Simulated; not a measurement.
**Trial structures of PbHf2N4**

PbHf2N4 was placed in 8 structures, borrowed from other compounds or built from prototypes, and relaxed with PBEsol and then r2SCAN+rVV10 in a plane-wave code, symmetry kept. Energies are static, from a final single point; gaps are the least over its mesh and special points. Simulated, non-magnetic, generated structures, which need not be known phases.

| start | ends in | volume (Å³/atom) | energy, r2SCAN+rVV10 (meV/atom) | gap, r2SCAN+rVV10 (eV) | shaken (PBEsol) |
| --- | --- | --- | --- | --- | --- |
| Zr2FeS4 type (No. 8) | C2/m | 13.91 | 0 | 0.69 | returns (7 atoms) |
| K2PdCl4 type (No. 123) | P4/mmm | 12.80 | 1079 | metal | falls 941 meV |
| Cu2HgI4 type (No. 121) | I-42m | 17.39 | 236 | 1.49 | returns (7 atoms) |
| K2MgH4 type (No. 139) | I4/mmm | 13.91 | 964 | metal | not tested |
| Al2ZnS4 type (No. 82) | I-4 | 17.40 | 226 | 1.15 | returns (7 atoms) |
| Bi2PbSe4 type (No. 166) | R-3m | 14.06 | 127 | 1.48 | falls 174 meV |
| Cu2HgI4 type (No. 111) | P-42m | 16.99 | 258 | 0.11 | returns (7 atoms) |
| Al2ZnSe4 type (No. 6) | Pmm2 | 16.09 | 219 | 0.10 | returns (7 atoms) |

Energies count from the lowest cell; the last column tells what a randomly displaced small cell does when relaxed without symmetry, which tests only the distortions that fit it.

Of the symmetric cells the lowest is the one started from Zr2FeS4 type (No. 8), which ends in C2/m (No. 12), 127 meV an atom below the next (Bi2PbSe4 type (No. 166)). With PBEsol alone and the shaken cells counted, the lowest of the cells computed is the shaken one from Bi2PbSe4 type (No. 166) (C2/m), about 54 meV an atom below the lowest symmetric cell, that from Zr2FeS4 type (No. 8). Other structures, not tried here, could lie lower.

The cells shaken are PBEsol's, whose volumes can differ from those tabled by ten per cent. The falls are PBEsol's, in meV an atom on the shaken cell's own mesh; a cell that falls isn't a minimum, and its place in the table may change once it distorts.

The cells in order of energy (the first three):
- Zr2FeS4 type (No. 8): C2/m, 13.91 Å³ an atom. Hf has 6 N at 2.09–2.32 Å; Pb has 6 N at 2.16–2.45 Å; N has 3 Hf at 2.19–2.32 Å and 2 Pb at 2.45 Å; N has 3 Hf at 2.09–2.22 Å and 1 Pb at 2.16 Å.
- Bi2PbSe4 type (No. 166): R-3m, 14.06 Å³ an atom. Hf is surrounded by 6 N at 2.03–2.51 Å; Pb is surrounded by 6 N at 2.35 Å; N is surrounded by 3 Hf at 2.03 Å; N is surrounded by 3 Pb at 2.35 Å and 3 Hf at 2.51 Å.
- Al2ZnSe4 type (No. 6): Pmm2, 16.09 Å³ an atom. Hf is surrounded by 5 N at 2.10–2.40 Å; Hf is surrounded by 5 N at 1.95–2.15 Å; Pb is surrounded by 5 N at 2.12–2.43 Å; N is surrounded by 2 Hf at 2.13 Å and 2 Pb at 2.23 Å; N is surrounded by 3 Hf at 1.95–2.18 Å; N is surrounded by 3 Hf at 2.15–2.40 Å and 2 Pb at 2.43 Å; N is surrounded by 2 Hf at 2.10 Å and 1 Pb at 2.12 Å.

The lowest symmetric cell:
```
Hf Pb N
1.0
     5.57193   -1.63070    0.39858
     5.57193    1.63070    0.39858
    -2.12850    0.00000    5.20554
Hf Pb N
2 1 4
Direct
  0.47635 0.47635 0.46079
  0.03678 0.03678 0.00445
  0.25657 0.25657 0.73262
  0.62391 0.62391 0.85662
  0.09702 0.09702 0.39578
  0.41612 0.41612 0.06946
  0.88923 0.88923 0.60863
```

Spin-orbit coupling is left out; in compounds of Pb, Bi, Tl or Hg it can lower a gap by up to about 1 eV, split its edges or invert the bands.

Wall times with 7 atoms in the input: r2SCAN+rVV10 single point (8 runs), 15 to 53 s each; r2SCAN+rVV10 relaxation (8 runs), 38 s to 3.1 min each; PBEsol relaxation (15 runs), 24 s to 8.2 min each. They ran on 4 threads of Arm Neoverse V1 or Arm Neoverse V2. Launch command: `dft run input.yaml --threads 4 --pin off --max-ram 4608MiB --backend cpu --events-out ev --progress --plain --runs-dir out`. Each time covers all that its run computed. The hosts were shared, so the times are rough. The program was a development build.
